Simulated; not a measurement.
# Two states of CrBrO

```yaml
crystal:
  lattice:
    - [3.73728, 0.01348, 0.02800]
    - [0.01128, 3.12022, -0.01777]
    - [0.06059, -0.04598, 8.07252]
  atoms:
    - { symbol: Cr, position: [0.21515, 0.21985, 0.11658] }
    - { symbol: Cr, position: [0.63982, 0.73355, 0.87975] }
    - { symbol: O, position: [0.22209, 0.77158, 0.94715] }
    - { symbol: O, position: [0.72296, 0.19164, 0.04561] }
    - { symbol: Br, position: [0.23005, 0.71313, 0.31587] }
    - { symbol: Br, position: [0.73088, 0.27948, 0.69168] }
```

Method: r2SCAN; PAW, plane waves to 500 eV, 5×6×3 Γ-centred mesh, fermi-dirac occupations (width 0.1 eV), atoms fixed.

State A: Cr1 down, Cr2 down (collinear spin). State B: Cr1 up, Cr2 down (collinear spin).

Problem. Compare the two self-consistent states.

Solution. State B is lower by 5.0 meV an atom at zero smearing.

| state | free energy (meV/atom) | largest moment in a small sphere (μB) | net moment (μB/cell) | gap on mesh (eV) | pressure (GPa) | largest force (eV/Å) |
| --- | --- | --- | --- | --- | --- | --- |
| A | 4.8 | 2.39 | 6.00 | 0.72 | 26.9 | 8.07 |
| B | 0.0 | 2.28 | 0.00 | 0.91 | 26.1 | 7.90 |

Origin: a strained cell with displaced atoms, so it need not be a known compound. Caveats: an odd or shifted mesh can miss the band edges, so this level's true gap may be smaller; atoms or cell far from equilibrium.

Run times: of two timed runs behind this (inputs of 6 atoms), the shorter took 1.9 min of wall time and the longer 2.1 min, on one thread (processor not recorded). The program was a development build.
